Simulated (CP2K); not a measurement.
Runs of CP2K 2026.2 on TaP. All rows change the cell; the cell of one of them follows. The structure is hexagonal, space group P6/mmm (No. 191). Conventional cell: a = 2.919 Å, b = 2.919 Å, c = 4.753 Å, α = 90.00°, β = 90.00°, γ = 120.00°. Ta (site symmetry 6/mmm) has 2 P at 2.38 Å as nearest neighbours. P (site symmetry 6/mmm) is surrounded by 2 Ta at 2.38 Å. The cell was built by a generator and needn't be a form met in nature.

| cell | gap on the mesh (eV) | pressure (GPa) |
| --- | --- | --- |
| strain_c = -0.04 | none | 8.8 |
| strain_c = 0.04 | none | (b) |
| strain_c = 0 | none | -0.7 |
| strain_c = 0.02 | none | -4.2 |
| strain_c = -0.02 | none | 3.7 |
| strain_c = 0.06 | none | (a) |

Alike in all rows: task single point; level PBE; potentials or basis POTENTIAL_UZH Ta GTH-PBE-q13, P GTH-PBE-q5; TZVP-MOLOPT-PBE-GTH basis; no spin polarisation; k mesh 10 × 10 × 6; smearing fermi-dirac 0.05 eV.

Question: Estimate the missing entries.

Answer: (a) -9.5; (b) -7.1.

Caveats: the basis of atomic orbitals isn't converged, which shifts pressures, moduli and gaps.

A k mesh can miss the band edges, and the runs leave out spin-orbit coupling on Ta.

A gap of «none» marks a metal or a gap under the smearing width.

Time and hardware: 6 timed runs behind this (PBE single point; inputs of 2 atoms) took 31 to 35 s of wall time each (median 34 s), on one thread of AMD EPYC 9R45 (Zen 5). Launch command: `OMP_NUM_THREADS=1 cp2k.psmp -i tap_scf.inp -o tap_scf.out`. The hosts were shared, so the times are rough.
